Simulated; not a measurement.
Method: DFT PBE, scalar-relativistic, plane waves, PAW. Settings: cutoff 420 eV, Γ-centred meshes spaced at most about 0.3 Å⁻¹, and about 0.25 Å⁻¹ or finer for metals (2π included), Gaussian smearing. No spin polarisation.

Temperature and zero-point effects are left out.

Two forms of Al₃Cu₂ were relaxed alike.

A. Space group I4/mmm (No. 139), tetragonal, a = 2.789 Å, c = 18.516 Å. Al on a site of symmetry 4mm has 4 Cu at 2.58 Å, 8 Al at 2.79–2.91 Å and 1 Cu at 3.33 Å; Al on a site of symmetry 4/mmm is surrounded by 12 Al at 2.79–2.91 Å; around Cu lie 4 Al at 2.58 Å, 4 Cu at 2.58 Å, 4 Cu at 2.79 Å and 1 Al at 3.33 Å.

B. Space group P4/mmm (No. 123), tetragonal, a = 2.820 Å, c = 9.303 Å. Al on a site of symmetry 4mm is surrounded by 4 Cu at 2.58 Å, 1 Al at 2.61 Å, 4 Al at 2.82 Å and 1 Al at 3.34 Å; around Al on a site of symmetry 4/mmm lie 8 Cu at 2.63 Å, 4 Al at 2.82 Å and 2 Al at 3.34 Å; around Cu lie 8 Al at 2.58–2.63 Å and 4 Cu at 2.82 Å.

**Question.** Which is lower in energy, and by how much?

**Answer.** B is lower, by 46 meV/atom. A has Al and Cu ordered on fcc sites, space group I4/mmm (No. 139), 14.4 Å³/atom and no gap on its mesh; B has space group P4/mmm (No. 123), 14.8 Å³/atom and no gap. Counting all near atoms (those within 1.25 times the shortest distance at each site; a slash parts the counts of unlike sites), A has Al 12, Cu 12 and B has Al 9/12, Cu 12. Both come from invented guesses. The lowest form computed isn't among them: it has space group P-3m1 (No. 164), 15.0 Å³/atom, is reached from a Materials Project cell and lies 39 meV/atom below the best shown.

Cells relaxed within their symmetry can be saddle points. Some structure types and database cells were kept out of the candidates from the start, so a known form may be missing.
